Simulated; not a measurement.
GdCl3 (I4mm) at 2 levels of theory

One geometry, relaxed with PBE; plane waves with PAW potentials, scalar-relativistic. Collinear spin, ending at 7.0 μB a primitive cell. Gaps are the least over mesh and band path; pressure is positive in compression.

```cif
data_structure
_symmetry_space_group_name_H-M 'P 1'
_symmetry_Int_Tables_number 1
_cell_length_a 7.6456
_cell_length_b 7.6456
_cell_length_c 7.6456
_cell_angle_alpha 140.652
_cell_angle_beta 140.652
_cell_angle_gamma 56.865
_cell_volume 178.19
loop_
_atom_site_label
_atom_site_type_symbol
_atom_site_fract_x
_atom_site_fract_y
_atom_site_fract_z
_atom_site_occupancy
Gd1 Gd 0.27265 0.27265 0.00000 1
Cl1 Cl 0.32810 0.82810 0.50000 1
Cl2 Cl 0.82810 0.32810 0.50000 1
Cl3 Cl 0.09019 0.09019 0.00000 1
```

| level | cutoff (eV) | k mesh | gap (eV) | pressure (GPa) | largest moment (μB) |
| --- | --- | --- | --- | --- | --- |
| PBE | 420 | 8×8×8 | 2.47 | 0.0 | 6.84 |

Q: What comes out on the same cell with LDA?

A:
```csv
level,cutoff (eV),k mesh,gap (eV),pressure (GPa),largest moment (μB)
LDA,420,8×8×8,2.28,-2.0,6.83
```

Spin-orbit coupling matters for the bands of heavy elements and is left out. The cell holds layers, chains or molecules and no dispersion correction was added, so their binding is poorly described.

It was reached by relaxing an invented guess, and it needn't be the stable form of this composition. The 4f shell has no Hubbard U here.

Cost: 3 of the runs behind this (inputs of 4 atoms) took 4.2 to 5.4 min of wall time each, on one thread of Intel Xeon Platinum 8375C (Ice Lake). Of these: PBE cell relaxation, 4.6 min; LDA single point, 5.4 min. The times give a sense of scale, and aren't a controlled comparison. The hosts were shared, and the program was a development build.
